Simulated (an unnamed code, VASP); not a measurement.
# One calculation of TiS, two programs

INCAR

```
ALGO = Normal
EDIFF = 1E-7
ENCUT = 520
ISIF = 2
ISMEAR = 0
ISPIN = 2
LASPH = True
LCHARG = False
LMAXMIX = 4
LMIXTAU = True
LORBIT = 11
LREAL = False
LWAVE = False
MAGMOM = 1 0
METAGGA = R2SCAN
NELM = 100
PREC = Accurate
SIGMA = 0.05
```

Contents of KPOINTS:

```
k-points
0
Gamma
  6 6 5
```

Contents of POSCAR:

```
TiS
1.0
    3.6086577700      0.0000000000      0.0000000000
   -1.8043288800      3.1251893000      0.0000000000
    0.0000000000      0.0000000000      3.5218711900
Ti S
1 1
Direct
    0.0000000000      0.0000000000      0.0000000000
    0.6666666667      0.3333333333      0.5000000000
```

File input.yaml:

```yaml
crystal:
  lattice:
    - [3.60865777, 0.0, 0.0]
    - [-1.80432888, 3.1251893, 0.0]
    - [0.0, 0.0, 3.52187119]
  atoms:
    - { symbol: Ti, position: [0.0, 0.0, 0.0], spin: 1.0 }
    - { symbol: S, position: [0.6666666667, 0.3333333333, 0.5] }
hamiltonian:
  xc: r2scan
  pseudopotentials: { kind: paw }
magnetization:
  spin_polarized: true
kpoints:
  mp_grid: { grid: [6, 6, 5] }
scf:
  occupations: { method: gaussian, width: 0.05 }
output:
  forces: true
  stress: true
  eigenvalues: true
  write_density: true
  write_potential: true
  elf: true
  volumetric_format: npy
```

The cell comes from a database or a generator and needn't be the stable form of this composition.

Alike in both runs: task single point; functional r2SCAN; k mesh 6 × 6 × 5; occupations gaussian, width 0.05 eV; collinear spin, ferromagnetic start.

|  | VASP | unnamed code |
| --- | --- | --- |
| version | VASP 6.6.1 | unnamed code |
| potentials or method | VASP PAW PBE potentials, release 64 (Ti_sv, S) | unnamed-code PAW |
| plane-wave cutoff (eV) | 520 | 500 |
| valence electrons in the cell | 18 | 18 |

```tsv
	VASP	unnamed code	unnamed code less VASP
gap on the k mesh at the Fermi level (eV)	none	none	-
pressure (GPa)	-22.8	-22.9	-0.12
largest component of the traceless stress (GPa)	2.84	2.91	+0.070
net moment per atom (μB)	0.00	0.00	0.000
```

A gap of «none» marks a metal or a gap that the smearing closes.

Caveats: so large a pressure means that the cell lies far from this level's equilibrium, or that cutoff or potentials fall short; the potentials were made for another functional, which shifts forces and pressure (VASP); the magnetic or orbital state may not be the lowest (unnamed code); the PAW data sets come from PBE, with cores solved anew for the run's functional, which leaves a small shift of forces and pressure (unnamed code); the starting moments weren't kept (unnamed code).

Cost of the runs:

|  | VASP | unnamed code |
| --- | --- | --- |
| wall time | not given | 25 s |
| run on | 1 core | 2 threads |
| processor | Intel Xeon 6975P-C (Granite Rapids) | Intel Xeon at 2.5 GHz (Skylake/Cascade Lake) |
| launch command | `mpirun -np 1 vasp_std > vasp.out` | `dft run input.yaml --threads 2 --pin off --max-ram 5632MiB --backend cpu --events-out ev --progress --plain --runs-dir out` |

Each run was timed once on a host shared with other jobs, which can slow it. A run may also have computed things that aren't shown. The unnamed code was a development build. These times show the scale of the cost.
